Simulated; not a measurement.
**MgS (Fm-3m): from the first guess to the electronic structure**

Aim: bring MgS (Fm-3m) to zero pressure, then compute its bands, density of states and charges.

Computed with an electronic-structure code (DFT PBEsol, scalar-relativistic, plane waves, PAW, unless a step's input says otherwise).

**What was measured.**

A printed reference work, data compilation reports, for a bulk crystal of MgS at 294.15 K: lattice constant a 5.2023 Å.

The runs below are set against these values where they give the same quantity.

**1. The starting structure**

It takes space group Fm-3m (No. 225, cubic). Conventional cell: a = 5.221 Å, b = 5.221 Å, c = 5.221 Å, α = 90.00°, β = 90.00°, γ = 90.00°. Mg (site symmetry m-3m) has 6 S at 2.61 Å as nearest neighbours. S (site symmetry m-3m) has 6 Mg at 2.61 Å as nearest neighbours.

Structure file:

```xyz
2
Lattice="0.0000 2.6103 2.6103 2.6103 0.0000 2.6103 2.6103 2.6103 0.0000" Properties=species:S:1:pos:R:3 pbc="T T T"
Mg    0.0000    0.0000    0.0000
S     2.6103    2.6103    2.6103
```

**2. At the starting volume**

Contents of input.yaml:

```yaml
crystal:
  lattice:
    - [0.0, 2.610293419, 2.610293419]
    - [2.610293419, 0.0, 2.610293419]
    - [2.610293419, 2.610293419, 0.0]
  atoms:
    - { symbol: Mg, position: [0.0, 0.0, 0.0] }
    - { symbol: S, position: [0.5, 0.5, 0.5] }
basis:
  ecutwfc: 420
  ecutrho_ratio: 4
kpoints:
  mp_grid: { grid: [10, 10, 10] }
hamiltonian:
  xc: pbesol
scf:
  occupations: { method: gaussian, width: 0.05 }
output:
  forces: true
  stress: true
  eigenvalues: true
```

The program printed, cut to the lines that bear on the results:

```text
Warning: RAYON_NUM_THREADS=4 ignored (pool sized by the plan → 4); use --threads N
[...]
Pseudopotentials: kind: paw
Pseudopotential: Mg, paw, valence charge 10, recommended cutoff 420 eV (normal), Mg.paw
Pseudopotential: S, paw, valence charge 6, recommended cutoff 420 eV (normal), S.paw
Functional definition: PBEsol
[...]
Crystal: 2 atoms, lattice volume = 35.571 Å³
Basis set: ecut = 420 eV, 725 PW (Γ), exchange–correlation on 50×50×50 points (8 copies of the dense FFT grid, shifted against one another)
Bands: 12, of which v1, the nominal top of the filled ones, is band 8 counted from 1 (7 counted from 0)
Symmetry: 48 space group operations
Space group: Fm-3m (ITA 225), of the structure as read, at distance tolerance 3.3e-5 Å
k-points: 47 of 1000
[...]
SCF iter   1: F=—  HF=-2799.916613 eV  |F-HF|=—  |Δ(HF+E_count)|=         —  Δρ=3.86e-3  dr2=7.54e-3  ethr=1.77e-3  ⟨swp⟩=6.4  Hψ=3380  notcnv=0
[...]
SCF iter   6: F=-2799.913749 eV  HF=-2799.913749 eV  |F-HF|=5.46e-12  |Δ(HF+E_count)|=   2.02e-9  Δρ=3.33e-7  dr2=1.48e-11  ethr=1.10e-11  ⟨swp⟩=1.9  Hψ=1741  notcnv=0
[...]
SCF converged after 6 iterations
Free energy (F): -2799.913749 eV
[...]
E sigma→0 (E₀):  -2799.913749 eV
Fermi energy:    7.560621 eV
[...]
--- Forces (eV/Å), atoms counted from 1 ---
  atom   1  Mg    -0.00000000     0.00000000    -0.00000000
  atom   2  S      0.00000000    -0.00000000    -0.00000000
[...]
--- Stress (GPa, compression-positive) ---
       -1.661423       0.000000       0.000000
        0.000000      -1.661423      -0.000000
        0.000000       0.000000      -1.661423
  P = ⅓ Tr σ = -1.6614 GPa (-16.614 kbar)
--- Band table (eV; the first three rows and the last of 47) ---
  k-point 0: bands = ["-68.1220", "-35.0620", "-35.0620", "-35.0620", "-6.4045", "6.2194", "6.2194", "6.2194", "9.7366", "14.0390", "14.0390", "14.0390"]
[...]
```

Run time: 0.84 s. Hardware: 4 threads of an Arm CPU, shared host; peak memory 0.31 GiB.

This gives: volume 17.786 Å³/atom, pressure -1.66 GPa, gap on the mesh 2.68 eV.

**3. Stepping to 17.589 Å³/atom**

input.yaml: that of step 2 with these lines changed.

```diff
@@ -2,5 +2,5 @@
   lattice:
-    - [0.0, 2.610293419, 2.610293419]
-    - [2.610293419, 0.0, 2.610293419]
-    - [2.610293419, 2.610293419, 0.0]
+    - [0.0, 2.6006202811, 2.6006202811]
+    - [2.6006202811, 0.0, 2.6006202811]
+    - [2.6006202811, 2.6006202811, 0.0]
   atoms:
```

The program printed, cut to the lines that bear on the results:

```text
Warning: RAYON_NUM_THREADS=4 ignored (pool sized by the plan → 4); use --threads N
[...]
[... 4 set-up lines as earlier in the session ...]
[...]
Crystal: 2 atoms, lattice volume = 35.177 Å³
Basis set: ecut = 420 eV, 701 PW (Γ), exchange–correlation on 50×50×50 points (8 copies of the dense FFT grid, shifted against one another)
Bands: 12, of which v1, the nominal top of the filled ones, is band 8 counted from 1 (7 counted from 0)
[... 2 set-up lines as earlier in the session ...]
k-points: 47 of 1000
[...]
SCF iter   1: F=—  HF=-2799.919800 eV  |F-HF|=—  |Δ(HF+E_count)|=         —  Δρ=3.85e-3  dr2=7.30e-3  ethr=1.77e-3  ⟨swp⟩=6.2  Hψ=3374  notcnv=0
[...]
SCF iter   6: F=-2799.916845 eV  HF=-2799.916845 eV  |F-HF|=2.14e-11  |Δ(HF+E_count)|=   1.74e-9  Δρ=3.10e-7  dr2=3.39e-11  ethr=1.06e-11  ⟨swp⟩=2.0  Hψ=1655  notcnv=0
[...]
SCF converged after 6 iterations
Free energy (F): -2799.916845 eV
[...]
E sigma→0 (E₀):  -2799.916845 eV
Fermi energy:    7.700059 eV
[...]
--- Forces (eV/Å), atoms counted from 1 ---
  atom   1  Mg    -0.00000000     0.00000000    -0.00000000
  atom   2  S      0.00000000    -0.00000000    -0.00000000
[...]
--- Stress (GPa, compression-positive) ---
       -0.849106       0.000000      -0.000000
        0.000000      -0.849106       0.000000
        0.000000      -0.000000      -0.849106
  P = ⅓ Tr σ = -0.8491 GPa (-8.491 kbar)
--- Band table (eV; the first three rows and the last of 47) ---
  k-point 0: bands = ["-67.9700", "-34.9102", "-34.9102", "-34.9102", "-6.3396", "6.3477", "6.3477", "6.3477", "9.9508", "14.1603", "14.1603", "14.1603"]
[...]
```

It took 0.85 s on 4 threads of an Arm CPU, shared host; peak memory 0.3 GiB.

Read off: volume 17.589 Å³/atom, pressure -0.85 GPa, gap on the mesh 2.70 eV.

**4. Stepping to 17.395 Å³/atom**

input.yaml: that of step 3 with these lines changed.

```diff
@@ -2,5 +2,5 @@
   lattice:
-    - [0.0, 2.6006202811, 2.6006202811]
-    - [2.6006202811, 0.0, 2.6006202811]
-    - [2.6006202811, 2.6006202811, 0.0]
+    - [0.0, 2.5910375066, 2.5910375066]
+    - [2.5910375066, 0.0, 2.5910375066]
+    - [2.5910375066, 2.5910375066, 0.0]
   atoms:
```

The program printed, cut to the lines that bear on the results:

```text
Warning: RAYON_NUM_THREADS=4 ignored (pool sized by the plan → 4); use --threads N
[...]
[... 4 set-up lines as earlier in the session ...]
[...]
Crystal: 2 atoms, lattice volume = 34.790 Å³
Basis set: ecut = 420 eV, 645 PW (Γ), exchange–correlation on 50×50×50 points (8 copies of the dense FFT grid, shifted against one another)
Bands: 12, of which v1, the nominal top of the filled ones, is band 8 counted from 1 (7 counted from 0)
[... 2 set-up lines as earlier in the session ...]
k-points: 47 of 1000
[...]
SCF iter   1: F=—  HF=-2799.920770 eV  |F-HF|=—  |Δ(HF+E_count)|=         —  Δρ=3.88e-3  dr2=7.24e-3  ethr=1.77e-3  ⟨swp⟩=6.2  Hψ=3370  notcnv=0
[...]
SCF iter   6: F=-2799.917886 eV  HF=-2799.917886 eV  |F-HF|=4.09e-12  |Δ(HF+E_count)|=   1.51e-9  Δρ=2.36e-7  dr2=8.84e-12  ethr=1.01e-11  ⟨swp⟩=2.0  Hψ=1637  notcnv=0
[...]
SCF converged after 6 iterations
Free energy (F): -2799.917886 eV
[...]
E sigma→0 (E₀):  -2799.917886 eV
Fermi energy:    7.840189 eV
[...]
--- Forces (eV/Å), atoms counted from 1 ---
  atom   1  Mg    -0.00000000     0.00000000    -0.00000000
  atom   2  S      0.00000000     0.00000000    -0.00000000
[...]
--- Stress (GPa, compression-positive) ---
       -0.003553       0.000000       0.000000
        0.000000      -0.003553      -0.000000
        0.000000      -0.000000      -0.003553
  P = ⅓ Tr σ = -0.0036 GPa (-0.036 kbar)
--- Band table (eV; the first three rows and the last of 47) ---
  k-point 0: bands = ["-67.8180", "-34.7585", "-34.7585", "-34.7585", "-6.2745", "6.4768", "6.4768", "6.4768", "10.1666", "14.2824", "14.2824", "14.2824"]
[...]
```

It took 0.79 s on 4 threads of an Arm CPU, shared host; peak memory 0.3 GiB.

In short: volume 17.395 Å³/atom, pressure 0.00 GPa, mesh gap 2.73 eV.

**5. The way to zero pressure**

```csv
step,level,mesh,relaxed,volume (Å³/atom),pressure (GPa)
2,PBEsol,10×10×10,nothing,17.786,-1.66
3,PBEsol,10×10×10,nothing,17.589,-0.85
4,PBEsol,10×10×10,nothing,17.395,0.00
```

How the cell compares, before and after:

| cell as typed | before | after | change |
| --- | --- | --- | --- |
| a (Å) | 3.692 | 3.664 | -0.7 % |
| b (Å) | 3.692 | 3.664 | -0.7 % |
| c (Å) | 3.692 | 3.664 | -0.7 % |
| volume (Å³/atom) | 17.786 | 17.395 | -2.2 % |
| shortest distance (Å) | 2.610 | 2.591 | -0.7 % |
| space group | Fm-3m | Fm-3m | same |

**6. Bands and density of states at the final cell**

input.yaml: that of step 4 with these lines changed.

```diff
@@ -13,2 +13,7 @@
   mp_grid: { grid: [10, 10, 10] }
+  band_path:
+    path:
+      - [[0.0, 0.0, 0.0], [0.5, 0.0, 0.5], [0.625, 0.25, 0.625]]
+      - [[0.375, 0.375, 0.75], [0.0, 0.0, 0.0], [0.5, 0.5, 0.5], [0.5, 0.25, 0.75], [0.5, 0.0, 0.5]]
+    npoints: 14
 hamiltonian:
@@ -21 +26,4 @@
   eigenvalues: true
+  populations: true
+  dos: { projected: true, de: 0.02, nscf_kmesh: { grid: [15, 15, 15] } }
+  bader: false
```

The program printed:

```text
Warning: RAYON_NUM_THREADS=4 ignored (pool sized by the plan → 4); use --threads N
Engine: dft, aarch64-unknown-linux-gnu
[... 4 set-up lines as earlier in the session ...]
  exchange = pbesol_x
  correlation = pbesol_c
Crystal: 2 atoms, lattice volume = 34.790 Å³
Basis set: ecut = 420 eV, 645 PW (Γ), exchange–correlation on 50×50×50 points (8 copies of the dense FFT grid, shifted against one another)
Bands: 12, of which v1, the nominal top of the filled ones, is band 8 counted from 1 (7 counted from 0)
[... 2 set-up lines as earlier in the session ...]
k-points: 47 of 1000
Non-local potential: Mg, projectors of the file, l = 0: 3, l = 1: 2, l = 2: 1
Non-local potential: S, projectors of the file, l = 0: 2, l = 1: 2, l = 2: 2
PAW form: soft (Blöchl's): semilocal exchange-correlation on the pseudo side does not see the compensation charge
PAW frozen core: Mg, regenerated for the run's functional, and the local potential with it (the file was generated under x = pbe(κ = 0.804, μ = 0.2195149727645171), c = pbe(β = 0.06672455060314922))
PAW frozen core: S, regenerated for the run's functional, and the local potential with it (the file was generated under x = pbe(κ = 0.804, μ = 0.2195149727645171), c = pbe(β = 0.06672455060314922))
PAW one-centre angular grid: Mg, 110 points (default); XC on 64 Gauss nodes
PAW one-centre angular grid: S, 110 points (default); XC on 64 Gauss nodes
Initial density: superposition of atomic densities (neutral atoms: chi_scale 0, normalization atom), corrected by the library's trained network
Initial wavefunctions: pseudopotential atomic-orbital guess
Functional: x = pbesol(κ = 0.804, μ = 0.12345679012345678), c = pbesol(β = 0.046)
SCF iter   1: F=—  HF=-2799.920770 eV  |F-HF|=—  |Δ(HF+E_count)|=         —  Δρ=3.88e-3  dr2=7.24e-3  ethr=1.77e-3  ⟨swp⟩=6.2  Hψ=3370  notcnv=0
preconditioner: auto → none  [insulator: Δε(μ)=2.662 eV  Ē_g=11.713 eV  σ=0.050 eV  W_gap=1.00  n_scr=8 (ndim 8)  ℏωp=17.8 eV  f_vac=0.000  D(μ)=0.00/eV (n_scr^D=0)  ε∞_Penn≈3.3]
SCF iter   2: F=—  HF=-2799.917862 eV  |F-HF|=—  |Δ(HF+E_count)|=   2.91e-3  Δρ=1.16e-3  dr2=3.22e-4  ethr=4.52e-5  ⟨swp⟩=2.0  Hψ=1224  notcnv=0
SCF iter   3: F=—  HF=-2799.917865 eV  |F-HF|=—  |Δ(HF+E_count)|=   2.10e-6  Δρ=3.79e-4  dr2=2.77e-5  ethr=2.02e-6  ⟨swp⟩=2.1  Hψ=928  notcnv=0
SCF iter   4: F=—  HF=-2799.917885 eV  |F-HF|=—  |Δ(HF+E_count)|=   2.09e-5  Δρ=4.43e-5  dr2=4.39e-7  ethr=1.73e-7  ⟨swp⟩=1.0  Hψ=564  notcnv=0
iter 5 did not close the SCF: its close was put off for the readings that it lacked (scf_convergence_deferred on its scf_iter line)
SCF iter   5: F=-2799.917886 eV  HF=-2799.917886 eV  |F-HF|=1.45e-9  |Δ(HF+E_count)|=   2.41e-7  Δρ=4.11e-6  dr2=1.62e-9  ethr=2.74e-9  ⟨swp⟩=2.1  Hψ=891  notcnv=0
SCF iter   6: F=-2799.917886 eV  HF=-2799.917886 eV  |F-HF|=4.09e-12  |Δ(HF+E_count)|=   1.51e-9  Δρ=2.36e-7  dr2=8.84e-12  ethr=1.01e-11  ⟨swp⟩=2.0  Hψ=1637  notcnv=0
SCF 1 converged in 6 iterations: F = -2799.917886 eV  dr2 = 8.84e-12
NSCF: frozen V_eff on 86 k-points
NSCF: frozen V_eff on 120 k-points
SCF converged after 6 iterations
Free energy (F): -2799.917886 eV
Harris-Foulkes:  -2799.917886 eV  (|F-HF|=4.09e-12)
Internal energy: -2799.917886 eV  (E = F + TS)
E sigma→0 (E₀):  -2799.917886 eV
Fermi energy:    7.840189 eV
--- Per-component energies (eV) ---
  E_band       = -328.635690
  E_kinetic    = 185.155885
  E_local      = -1659.571838  (includes V_loc(G=0)·N_el)
  E_nonlocal   = 124.265484
  E_hartree    = 590.240807
  E_xc         = -126.441382
  E_vxc        = -126.747042  (∫ρ·V_xc dr)
  E_paw        = -865.672631  (= ΣΔE_a)
  E_vpaw       = -32.219873  (= ΣTr[D̂ρ^β])
  E_aug_tail   = -0.000003  (compensation charges beyond the density's cutoff)
  E_ewald      = -1048.015020
  E_core_change = 0.120812  (= ΣΔE_core)
  E_smearing   = -0.000000  (= −TS)
  E_closure    = 0.000000  (closes the sum)
  Σ components = -2799.917886   (vs F -2799.917886, Δ=0.00e0)
--- Forces (eV/Å), atoms counted from 1 ---
  atom   1  Mg    -0.00000000     0.00000000     0.00000000
  atom   2  S      0.00000000     0.00000000     0.00000000
  max |Σ_I F_I| component: 3.37e-30 eV/Å
--- Stress (GPa, compression-positive) ---
       -0.003553       0.000000       0.000000
        0.000000      -0.003553       0.000000
        0.000000      -0.000000      -0.003553
  P = ⅓ Tr σ = -0.0036 GPa (-0.036 kbar)
--- Band table (eV; the first three rows and the last of 47) ---
  k-point 0: bands = ["-67.8180", "-34.7585", "-34.7585", "-34.7585", "-6.2745", "6.4768", "6.4768", "6.4768", "10.1666", "14.2824", "14.2824", "14.2824"]
  k-point 1: bands = ["-67.8180", "-34.7592", "-34.7585", "-34.7585", "-6.1735", "5.7314", "6.4074", "6.4074", "10.7553", "14.0261", "14.4706", "14.4706"]
  k-point 2: bands = ["-67.8179", "-34.7610", "-34.7588", "-34.7588", "-5.8880", "4.3179", "6.2387", "6.2387", "11.3579", "14.2111", "14.4639", "14.4639"]
  k-point 46: bands = ["-67.8175", "-34.7636", "-34.7625", "-34.7612", "-4.4864", "2.8067", "3.5389", "4.1074", "11.3433", "13.2173", "14.9490", "15.4409"]
--- Löwdin populations: 2 sites ---
  site symbol       q [e]
     0     Mg      8.5613
     1      S      7.2841
  spilling = 0.009664 (of n_electrons = 16.000000)
```

Run time: 1.9 s. Hardware: 4 threads of an Arm CPU, shared host; peak memory 0.31 GiB.

This gives: volume 17.395 Å³/atom, pressure 0.00 GPa, mesh gap 2.73 eV.

Levels next to the Fermi level at the named points, in eV from the valence-band top:

```csv
point,filled,empty
Γ,0.00 0.00 0.00,3.69
X,-4.31 -1.73 -1.73,2.73 4.20
U,-3.81 -3.28 -1.40,3.83 6.60
K,-3.81 -3.28 -1.40,3.83 6.60
L,-4.96 -0.61 -0.61,4.41 6.81 6.81
W,-3.33 -3.33 -2.42,5.25
```

Empty levels over 7.8 eV, where the set of bands solved is no longer complete, are left out.

Highest filled and lowest empty level along the path:

```csv
distance (1/Å),highest filled (eV),lowest empty (eV)
0.00,0.00,3.69
0.26,-0.26,4.61
0.52,-0.81,5.36
0.78,-1.34,3.99
1.04,-1.67,2.94
1.24,-1.73,2.74
1.33,-1.70,2.90
1.43,-1.65,3.16
1.52,-1.56,3.44
1.61,-1.45,3.73
1.73,-1.26,4.15
2.01,-0.76,5.30
2.28,-0.32,6.11
2.56,-0.08,5.07
2.84,0.00,3.83
3.08,-0.04,4.03
3.30,-0.20,4.82
3.53,-0.40,4.79
3.75,-0.55,4.52
3.98,-0.61,4.41
4.16,-0.71,4.87
4.34,-1.03,5.68
4.53,-1.57,5.31
4.71,-2.20,5.24
4.88,-2.42,5.19
5.01,-2.31,4.56
5.14,-2.11,3.76
5.27,-1.89,3.10
5.40,-1.74,2.75
```

States per cell in windows of 1 eV (zero at the valence-band top), total and by projection:

```csv
from,to,total,S 3p,Mg 3s
-7,-6,0.00,0.00,0.00
-6,-5,0.00,0.00,0.00
-5,-4,0.80,0.64,0.14
-4,-3,1.10,0.91,0.13
-3,-2,1.01,0.91,0.05
-2,-1,1.82,1.71,0.03
-1,0,1.27,1.24,0.00
0,1,0.00,0.00,0.00
1,2,0.00,0.00,0.00
2,3,0.01,0.00,0.01
3,4,0.22,0.02,0.15
4,5,0.83,0.07,0.31
5,6,1.29,0.11,0.32
```

The projection uses the shells of the potentials' files: it has no valence p orbitals on Mg, so such weight is missing from the shares.

**7. Summary of results**

| quantity | value |
| --- | --- |
| space group | Fm-3m (No. 225) |
| conventional cell | a = 5.182 Å, b = 5.182 Å, c = 5.182 Å, α = 90.00°, β = 90.00°, γ = 90.00° |
| volume | 17.395 Å³/atom |
| pressure | 0.00 GPa |
| gap | 2.73 eV on the path, indirect |

**Reading.** From the first run shown, the volume went from 17.79 to 17.39 Å³/atom (-2.2 %) in 3 runs, where the pressure is zero within 0.01 GPa. The valence top lies at Γ and the conduction bottom at X, 2.73 eV higher: an indirect gap; the top 0.5 eV of the valence band is led by S 3p (100 % of the projected weight), the lowest 1.5 eV of the conduction band by Mg 3s (84 % of the projected weight). It is the Kohn-Sham gap of a semilocal functional; such gaps usually fall short of measured ones. Against the measured lattice constant a of MgS, 5.2023 Å (294.15 K; a printed reference work, data compilation), the calculated 5.182 Å is off by -0.4 %. The calculation is for 0 K without zero-point motion.
